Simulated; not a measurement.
The calculation used DFT PBE, scalar-relativistic, plane waves, PAW. Several structures of Y3ScO6 were relaxed, and the powder pattern of one of them was computed from 10° to 70° in 2θ (λ = 1.5406 Å; lines under 1 % are left out).

Cu Kα1 powder pattern (kinematic, no thermal factors).
| 2θ (°) | relative intensity |
| --- | --- |
| 15.21 | 3 |
| 22.90 | 4 |
| 28.52 | 34 |
| 29.56 | 6 |
| 30.69 | 31 |
| 32.48 | 100 |
| 36.89 | 3 |
| 42.39 | 38 |
| 48.72 | 4 |
| 50.51 | 42 |
| 55.70 | 30 |
| 56.15 | 2 |
| 59.03 | 4 |
| 60.28 | 27 |
| 61.35 | 16 |
| 63.92 | 3 |
| 68.01 | 8 |

Problem. Which structure gives it?
A.

```
Y Sc O
1.0
     1.81711    1.04911   12.10918
    -1.81711    1.04911   12.10918
     0.00000   -2.09821   12.10918
Y Sc O
3 1 6
Direct
  0.16058 0.16058 0.16058
  0.32538 0.32538 0.32538
  0.90920 0.90920 0.90920
  0.74772 0.74772 0.74772
  0.08930 0.08930 0.08930
  0.25659 0.25659 0.25659
  0.80709 0.80709 0.80709
  0.97156 0.97156 0.97156
  0.69368 0.69368 0.69368
  0.53079 0.53079 0.53079
```

B.

```
Y Sc O
1.0
     3.61067    0.00000    0.00000
    -1.80534    3.12694    0.00000
     0.00000    0.00000   11.64246
Y Sc O
3 1 6
Direct
  0.66667 0.33333 0.37166
  0.66667 0.33333 0.88841
  0.33333 0.66667 0.62852
  0.33333 0.66667 0.13114
  0.66667 0.33333 0.16712
  0.66667 0.33333 0.67690
  0.33333 0.66667 0.31121
  0.33333 0.66667 0.82700
  0.00000 0.00000 0.00641
  0.00000 0.00000 0.49164
```

C.

```
Y Sc O
1.0
     2.84748    1.64399    4.97490
    -2.84748    1.64399    4.97490
     0.00000   -3.28798    4.97490
Y Sc O
3 1 6
Direct
  0.14125 0.14125 0.14125
  0.35877 0.35877 0.35877
  0.86118 0.86118 0.86118
  0.64638 0.64638 0.64638
  0.27588 0.93545 0.53977
  0.02962 0.45708 0.75463
  0.45708 0.75463 0.02962
  0.53977 0.27588 0.93545
  0.93545 0.53977 0.27588
  0.75463 0.02962 0.45708
```

Solution. B. Its strongest line, at 2θ = 32.48°, has d = λ/(2 sin θ) = 2.755 Å and is the (1 0 2) reflection of the conventional P3m1 cell with a = 3.611 Å, c = 11.642 Å. The others have their strongest lines at 30.9° (A); 30.0° (C).

The cells needn't be stable.
